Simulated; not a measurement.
Level of theory: DFT PBE, scalar-relativistic, plane waves, PAW. All cells share a 420 eV cutoff and Γ-centred k meshes spaced at most about 0.3 Å⁻¹ (about 0.25 or finer for metals, 2π included). No spin polarisation.

All energies are static (0 K, no zero-point motion).

Compare these two cells of IrRu5, each relaxed at this level.

A. Space group Pmmm (No. 47), orthorhombic, a = 2.699 Å, b = 3.822 Å, c = 8.102 Å. Around Ru on a site of symmetry mm2 lie 8 Ru at 2.68–2.74 Å and 4 Ir at 2.71 Å; Ru on a second site of symmetry mm2 is surrounded by 11 Ru at 2.68–2.70 Å and 1 Ir at 2.71 Å; Ru on a site of symmetry mmm is surrounded by 12 Ru at 2.68–2.70 Å; Ir is surrounded by 2 Ir at 2.70 Å and 10 Ru at 2.71 Å.

B. Space group P4/mmm (No. 123), tetragonal, a = 2.698 Å, c = 11.479 Å. Around Ru on a site of symmetry 4mm lie 12 Ru at 2.69–2.70 Å; Ru on a site of symmetry 4/mmm has 12 Ru at 2.70 Å; Ru on a second site of symmetry 4mm is surrounded by 8 Ru at 2.69–2.70 Å and 4 Ir at 2.72 Å; Ir is surrounded by 4 Ir at 2.70 Å and 8 Ru at 2.72 Å.

Question: Which arrangement of the elements on these sites is preferred, and by what margin?

Answer: A is lower, by 7 meV/atom. The two share one framework of sites and differ in which element sits where. A has Ru and Ir ordered on fcc sites, space group Pmmm (No. 47), 13.9 Å³/atom and no gap on its mesh; B has Ru and Ir ordered on fcc sites, space group P4/mmm (No. 123), 13.9 Å³/atom and no gap. Counting all near atoms (those within 1.25 times the shortest distance at each site), A and B both have Ru 12, Ir 12. Even the lower one lies +0.06 eV/atom against the reference forms of the elements (uncorrected), so neither is stable at this level. Both come from invented guesses. Shaken at random and relaxed again, A came back. The lowest form computed isn't among them: it has Ru and Ir ordered on hcp sites, space group P-6m2 (No. 187), 13.9 Å³/atom and lies 76 meV/atom below the best shown. Checks on A: no imaginary mode on a 4×2×1 q mesh.

For metals, differences of a few meV/atom aren't resolved. These runs have no spin–orbit coupling, which can matter for Ir. Cells without such a test can be saddle points.
